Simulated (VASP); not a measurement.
# MgO in VASP: relaxation of the atoms with LDA

Aim: the relaxation of the atoms of MgO with LDA.

All numbers are computed with VASP 6.6.1; they aren't measurements. Logs are shortened: lines on timing, memory, paths and dates and some standing lists are left out, and cuts for length are marked.

## Step 1: The structure

The cell holds a slab with vacuum, 10 atoms: a = 2.941 Å, b = 2.941 Å, c = 23.318 Å, α = 90.00°, β = 90.00°, γ = 90.00°.

The cell was built by a generator and needn't be a form met in nature.

## Step 2: Relaxation of the atoms, LDA

INCAR reads:

```
PREC     = Accurate       # precision mode
ENCUT    = 520            # plane-wave cutoff, eV
EDIFF    = 1E-6           # SCF threshold, eV
ISMEAR   = 1              # smearing method
SIGMA    = 0.2            # smearing width, eV
LREAL    = False          # projectors in reciprocal space
LASPH    = True           # aspherical terms in the spheres
NELM     = 80             # most SCF steps
ALGO     = Normal         # electronic algorithm
ISIF     = 2              # what is computed and relaxed
LWAVE    = False          # write WAVECAR
LCHARG   = False          # write CHGCAR
GGA      = CA             # functional
IBRION   = 2              # ionic algorithm
NSW      = 40             # ionic steps
EDIFFG   = -0.005         # ionic threshold
KPAR     = 4
```

KPOINTS reads:

```
Automatic mesh
0
Gamma
  14 14 1
```

POSCAR reads:

```
MgO
1.0
    2.9410057550      0.0000000000      0.0000000000
    0.0000000000      2.9410057550      0.0000000000
    0.0000000000      0.0000000000     23.3180000000
Mg O
5 5
Direct
    0.0000000000      0.0000000000      0.3216399348
    0.5000000000      0.5000000000      0.4108244752
    0.0000000000      0.0000000000      0.5000090156
    0.5000000000      0.5000000000      0.5891935560
    0.0000000000      0.0000000000      0.6783780964
    0.5000000000      0.5000000000      0.3216399348
    1.0000000000      1.0000000000      0.4108244752
    0.5000000000      0.5000000000      0.5000090156
    1.0000000000      1.0000000000      0.5891935560
    0.5000000000      0.5000000000      0.6783780964
```

Potentials or basis: VASP PAW LDA potentials, release 64 (Mg, O).

Launch:

```
cat potpaw_LDA.64/Mg/POTCAR potpaw_LDA.64/O/POTCAR > POTCAR
mpirun -np 4 vasp_std > vasp.out
```

OUTCAR:

```text
PREC = Accurate
   ENCUT = 520
   EDIFF = 1E-6
   ISMEAR = 1
   LREAL = False
   LASPH = True
   NELM = 80
   ISIF = 2
   GGA = CA
   IBRION = 2
   NSW = 40
   EDIFFG = -0.005

 ion  position               nearest neighbor table
   1  0.000  0.000  0.322-   6 2.08   6 2.08   6 2.08   6 2.08   7 2.08   2 2.94   2 2.94   2 2.94
                             2 2.94
   2  0.500  0.500  0.411-   7 2.08   7 2.08   7 2.08   7 2.08   8 2.08   6 2.08   3 2.94   3 2.94
                             3 2.94   3 2.94   1 2.94   1 2.94   1 2.94   1 2.94
   3  0.000  0.000  0.500-   8 2.08   8 2.08   8 2.08   8 2.08   9 2.08   7 2.08   4 2.94   4 2.94
                             2 2.94   4 2.94   2 2.94   2 2.94   4 2.94   2 2.94
   4  0.500  0.500  0.589-   9 2.08   9 2.08   9 2.08   9 2.08   8 2.08  10 2.08   3 2.94   3 2.94
                             3 2.94   3 2.94   5 2.94   5 2.94   5 2.94   5 2.94
   5  0.000  0.000  0.678-  10 2.08  10 2.08  10 2.08  10 2.08   9 2.08   4 2.94   4 2.94   4 2.94
                             4 2.94
   6  0.500  0.500  0.322-   1 2.08   1 2.08   1 2.08   1 2.08   2 2.08
   7  0.000  0.000  0.411-   2 2.08   2 2.08   2 2.08   2 2.08   3 2.08   1 2.08
   8  0.500  0.500  0.500-   3 2.08   3 2.08   3 2.08   3 2.08   4 2.08   2 2.08
   9  0.000  0.000  0.589-   4 2.08   4 2.08   4 2.08   4 2.08   3 2.08   5 2.08
  10  0.500  0.500  0.678-   5 2.08   5 2.08   5 2.08   5 2.08   4 2.08

  LATTYP: Found a simple tetragonal cell.
 ALAT       =     2.9410057550
 C/A-ratio  =     7.9285802010

  Lattice vectors:

 A1 = (   2.9410057550,   0.0000000000,   0.0000000000)
 A2 = (   0.0000000000,   2.9410057550,   0.0000000000)
 A3 = (   0.0000000000,   0.0000000000,  23.3180000000)

Analysis of symmetry for initial positions (statically):
=====================================================================
 Subroutine PRICEL returns:
 Original cell was already a primitive cell.

 Routine SETGRP: Setting up the symmetry group for a
 simple tetragonal supercell.

 Subroutine GETGRP returns: Found 16 space group operations
 (whereof  8 operations were pure point group operations)
 out of a pool of 16 trial point group operations.

The static configuration has the point symmetry C_4v.
 The point group associated with its full space group is D_4h.

Analysis of symmetry for dynamics (positions and initial velocities):
=====================================================================
 Subroutine PRICEL returns:
 Original cell was already a primitive cell.

 Routine SETGRP: Setting up the symmetry group for a
 simple tetragonal supercell.

 Subroutine GETGRP returns: Found 16 space group operations
 (whereof  8 operations were pure point group operations)
 out of a pool of 16 trial point group operations.

The dynamic configuration has the point symmetry C_4v.
 The point group associated with its full space group is D_4h.

 Subroutine INISYM returns: Found 16 space group operations
 (whereof  8 operations are pure point group operations),
 and found     1 'primitive' translations

----------------------------------------------------------------------------------------

                                     Primitive cell

  volume of cell :     201.6894

  direct lattice vectors                    reciprocal lattice vectors
     2.941005755  0.000000000  0.000000000     0.340019736  0.000000000  0.000000000
     0.000000000  2.941005755  0.000000000     0.000000000  0.340019736  0.000000000
     0.000000000  0.000000000 23.318000000     0.000000000  0.000000000  0.042885325

  length of vectors
     2.941005755  2.941005755 23.318000000     0.340019736  0.340019736  0.042885325

  position of ions in fractional coordinates (direct lattice)
     0.000000000  0.000000000  0.321639935
     0.500000000  0.500000000  0.410824475
     0.000000000  0.000000000  0.500009016
     0.500000000  0.500000000  0.589193556
     0.000000000  0.000000000  0.678378096
     0.500000000  0.500000000  0.321639935
     0.000000000  0.000000000  0.410824475
     0.500000000  0.500000000  0.500009016
     0.000000000  0.000000000  0.589193556
     0.500000000  0.500000000  0.678378096

  ion indices of the primitive-cell ions
   primitive index   ion index
                 1           1
                 2           2
                 3           3
                 4           4
                 5           5
                 6           6
                 7           7
                 8           8
                 9           9
                10          10

----------------------------------------------------------------------------------------

 KPOINTS: Automatic mesh

Automatic generation of k-mesh.
 Grid dimensions read from file:
 generate k-points for:   14   14    1

 Generating k-lattice:

  Cartesian coordinates                     Fractional coordinates (reciprocal lattice)
     0.024287124  0.000000000  0.000000000     0.071428571  0.000000000  0.000000000
     0.000000000  0.024287124  0.000000000     0.000000000  0.071428571  0.000000000
     0.000000000  0.000000000  0.042885325     0.000000000  0.000000000  1.000000000

  Length of vectors
     0.024287124  0.024287124  0.042885325

  Shift w.r.t. Gamma in fractional coordinates (k-lattice)
     0.000000000  0.000000000  0.000000000

 Subroutine IBZKPT returns following result:
 ===========================================

 Found     36 irreducible k-points:

 Following reciprocal coordinates:
            Coordinates               Weight
  0.000000  0.000000  0.000000      1.000000
  0.071429  0.000000  0.000000      4.000000
  0.142857  0.000000  0.000000      4.000000
  0.214286  0.000000  0.000000      4.000000
  0.285714  0.000000  0.000000      4.000000
  0.357143  0.000000  0.000000      4.000000
[... 16 lines left out ...]
  0.285714  0.214286  0.000000      8.000000
  0.357143  0.214286  0.000000      8.000000
 [... further k-points ...]
   k-points           NKPTS =     36   k-points in BZ     NKDIM =     36   number of bands    NBANDS=     26
   number of dos      NEDOS =    301   number of ions     NIONS =     10
   total plane-waves  NPLWV = 103680
   dimension x,y,z NGX =    24 NGY =   24 NGZ =  180
   dimension x,y,z NGXF=    48 NGYF=   48 NGZF=  360
   ions per type =               5   5
   NGX,Y,Z   is equivalent  to a cutoff of  13.57, 13.57, 12.83 a.u.
   NGXF,Y,Z  is equivalent  to a cutoff of  27.13, 27.13, 25.67 a.u.
 SYSTEM =  unknown system
   PREC   = accura    normal or accurate (medium, high low for compatibility)
   ISTART =      0    job   : 0-new  1-cont  2-samecut
   ICHARG =      2    charge: 1-file 2-atom 10-const
   ISPIN  =      1    spin polarized calculation?
   LNONCOLLINEAR =      F non collinear calculations
   LSORBIT =      F    spin-orbit coupling
   LASPH  =      T    aspherical Exc in radial PAW
   ENCUT  =  520.0 eV  38.22 Ry    6.18 a.u.   5.47  5.47 43.36*2*pi/ulx,y,z
   NELM   =     80;   NELMIN=  2; NELMDL= -5     # of ELM steps
   EDIFF  = 0.1E-05   stopping-criterion for ELM
   LREAL  =      F    real-space projection
   EDIFFG = -.5E-02   stopping-criterion for IOM
   NSW    =     40    number of steps for IOM
   IBRION =      2    ionic relax: 0-MD 1-quasi-New 2-CG
   NFREE  =      1    steps in history (QN), initial steepest desc. (CG)
   ISIF   =      2    stress and relaxation
   ISYM   =      2    0-nonsym 1-usesym 2-fastsym
   POTIM  = 0.5000    time-step for ionic-motion
   TEBEG  =    0.0;   TEEND  =   0.0 temperature during run
   PSTRESS=    0.0 pullay stress
   NELECT =      40.0000    total number of electrons
   NUPDOWN=      -1.0000    fix difference up-down
   EMIN   =  10.00;   EMAX   =-10.00  energy-range for DOS
   EFERMI =   0.00;   METHOD = LEGACY
   ISMEAR =     1;   SIGMA  =   0.20  broadening in eV -4-tet -1-fermi 0-gaus
   EFERMI_NEDOS =   21; number of points for ismear=-14 and -15
   IALGO  =     38    algorithm
   IMIX   =      4    mixing-type and parameters
     AMIX     =   0.40;   BMIX     =  1.00
     AMIX_MAG =   1.60;   BMIX_MAG =  1.00
  volume/ion in A,a.u.               =      20.17       136.11
  Fermi-wavevector in a.u.,A,eV,Ry     =   0.954700  1.804122 12.401071  0.911453
  Thomas-Fermi vector in A             =   2.083471
   LORBIT       =      0    0 simple, 1 ext, 2 COOP (PROOUT), +10 PAW based schemes
   GGA     = CA    functional components
   LHFCALC =     F    Hartree Fock is set to
   AEXX    =    0.0000 exact exchange contribution
   IVDW    =     0    specifies the selected vdW correction
   LEPSILON=     F    determine dielectric tensor
   LRPA    =     F    only Hartree local field effects (RPA)
 conjugate gradient relaxation of ions
 non-spin polarized calculation
 Methfessel and Paxton  Order N= 1 SIGMA  =   0.20
  energy-cutoff  :      520.00
  volume of cell :      201.69
 maximum number of plane-waves:      5487
 NGX is ok and might be reduce to    24
   NGX = 11   NGY = 11   NGZ = 87

--------------------------------------- Ionic step        1  -------------------------------------------

 number of electron      39.9999987 magnetization

 Free energy of the ion-electron system (eV)
  ---------------------------------------------------
  ext. energy  EPLUGINS =         0.00000000
  ---------------------------------------------------
  free energy    TOTEN  =       -65.83681519 eV

  energy without entropy =      -65.84823565  energy(sigma->0) =      -65.84062201

------------------------ aborting loop because EDIFF is reached ----------------------------------------

  FORCE on cell =-STRESS in cart. coord.  units (eV):
  Direction    XX          YY          ZZ          XY          YZ          ZX
  --------------------------------------------------------------------------------------
  -------------------------------------------------------------------------------------
  Total       -4.6924306     -4.6924306     -0.6743301      0.0000000      0.0000000      0.0000000
  in kB      -37.2756642    -37.2756642     -5.3567338      0.0000000      0.0000000      0.0000000
  external PRESSURE =     -26.6360207 kB  Pullay stress =       0.0000000 kB
[... 113 lines left out ...]
  FREE ENERGIE OF THE ION-ELECTRON SYSTEM (eV)
  ---------------------------------------------------
  free  energy   TOTEN  =       -65.8525629219 eV

  energy  without entropy=      -65.8681120987  energy(sigma->0) =      -65.85774598

[... ionic steps 4 to 9 ...]

--------------------------------------- Ionic step       10  -------------------------------------------

 number of electron      39.9999984 magnetization

------------------------ aborting loop because EDIFF is reached ----------------------------------------

  FORCE on cell =-STRESS in cart. coord.  units (eV):
  Direction    XX          YY          ZZ          XY          YZ          ZX
  --------------------------------------------------------------------------------------
  -------------------------------------------------------------------------------------
  Total       -4.4959162     -4.4959162     -0.1164368      0.0000000     -0.0000000      0.0000000
  in kB      -35.7145958    -35.7145958     -0.9249493      0.0000000     -0.0000000      0.0000000
  external PRESSURE =     -24.1180470 kB  Pullay stress =       0.0000000 kB
[... 73 lines left out ...]
  energy  without entropy=      -65.8688595458  energy(sigma->0) =      -65.85907054

--------------------------------------- Ionic step       12  -------------------------------------------

 number of electron      39.9999984 magnetization

 Free energy of the ion-electron system (eV)
  ---------------------------------------------------
  ext. energy  EPLUGINS =         0.00000000
  ---------------------------------------------------
  free energy    TOTEN  =       -65.85418028 eV

  energy without entropy =      -65.86886904  energy(sigma->0) =      -65.85907653

 E-fermi :  -1.6198     XC(G=0):  -5.9034

 val. band max:       -1.6478149046   @ k =   0.0000   0.0000   0.0000
 cond. band min:       2.1524745389   @ k =   0.0000   0.0000   0.0000
 fundamental gap:      3.8002894435
 Fermi energy:        -1.6198048423

 k-point     1 :       0.0000    0.0000    0.0000
  band No.  band energies     occupation
      1     -18.7169      2.00000
      2     -18.2887      2.00000
      3     -17.7003      2.00000
      4     -17.2389      2.00000
      5     -17.0836      2.00000
      6      -5.6911      2.00000
[... 685 lines left out ...]
     25       7.6538      0.00000
     26       7.7919      0.00000

 [... further k-points ...]

------------------------ aborting loop because EDIFF is reached ----------------------------------------

  FORCE on cell =-STRESS in cart. coord.  units (eV):
  Direction    XX          YY          ZZ          XY          YZ          ZX
  --------------------------------------------------------------------------------------
  -------------------------------------------------------------------------------------
  Total       -4.4933441     -4.4933441     -0.1177484      0.0000000      0.0000000      0.0000000
  in kB      -35.6941637    -35.6941637     -0.9353682      0.0000000      0.0000000      0.0000000
  external PRESSURE =     -24.1078985 kB  Pullay stress =       0.0000000 kB
[... 25 lines left out ...]
  FREE ENERGIE OF THE ION-ELECTRON SYSTEM (eV)
  ---------------------------------------------------
  free  energy   TOTEN  =       -65.8541802804 eV

  energy  without entropy=      -65.8688690397  energy(sigma->0) =      -65.85907653

 reached required accuracy - stopping structural energy minimisation
```

Run time: 3 min. Hardware: 4 MPI ranks of Intel Xeon 6975P-C (Granite Rapids), shared host; peak memory 0.34 GiB.

What came out:

```
Free energy                  : -65.8542 eV
Energy gained by relaxing    : 1.7 meV/atom
Ionic steps                  : 12
Largest force after relaxing : 0.004 eV/Å
Band gap on the k mesh       : 3.80 eV, direct
```

Forces on the atoms (eV/Å):
```
Mg   0.000  0.000 -0.001
Mg   0.000  0.000  0.004
Mg   0.000  0.000  0.000
Mg   0.000  0.000 -0.004
Mg   0.000  0.000  0.001
O    0.000  0.000  0.001
O    0.000  0.000 -0.002
O    0.000  0.000  0.000
O    0.000  0.000  0.002
O    0.000  0.000 -0.001
```

The path:
```csv
step,energy change (eV),largest force (eV/Å),pressure (GPa)
1,0.0000,0.4298,-2.66
2,-0.0157,0.1094,-2.62
3,-0.0157,0.1095,-2.62
4,-0.0166,0.0338,-2.60
5,-0.0166,0.0273,-2.60
6,-0.0167,0.0226,-2.59
7,-0.0170,0.0184,-2.53
8,-0.0173,0.0241,-2.43
9,-0.0173,0.0199,-2.40
10,-0.0174,0.0155,-2.41
11,-0.0174,0.0094,-2.41
12,-0.0174,0.0035,-2.41
```

Final structure:
```yaml
crystal:
  lattice:
    - [2.94101, 0.00000, 0.00000]
    - [0.00000, 2.94101, 0.00000]
    - [0.00000, 0.00000, 23.31800]
  atoms:
    - { symbol: Mg, position: [0.00000, 0.00000, 0.32314] }
    - { symbol: Mg, position: [0.50000, 0.50000, 0.41101] }
    - { symbol: Mg, position: [0.00000, 0.00000, 0.50001] }
    - { symbol: Mg, position: [0.50000, 0.50000, 0.58901] }
    - { symbol: Mg, position: [0.00000, 0.00000, 0.67687] }
    - { symbol: O, position: [0.50000, 0.50000, 0.32143] }
    - { symbol: O, position: [0.00000, 0.00000, 0.41140] }
    - { symbol: O, position: [0.50000, 0.50000, 0.50001] }
    - { symbol: O, position: [0.00000, 0.00000, 0.58862] }
    - { symbol: O, position: [0.50000, 0.50000, 0.67859] }
```

Levels at points of the mesh, in eV from the valence-band top:
```tsv
k point	band 17	band 18	band 19	band 20	band 21	band 22	band 23	band 24
(0.00, 0.00, 0.00)	-0.15	-0.15	0.00	0.00	3.80	3.95	5.57	6.20
(0.50, 0.00, 0.00)	-0.70	-0.60	-0.30	-0.30	6.86	6.89	7.93	8.13
(0.50, 0.50, 0.00)	-1.59	-1.59	-0.63	-0.60	8.61	8.66	9.31	9.31
```
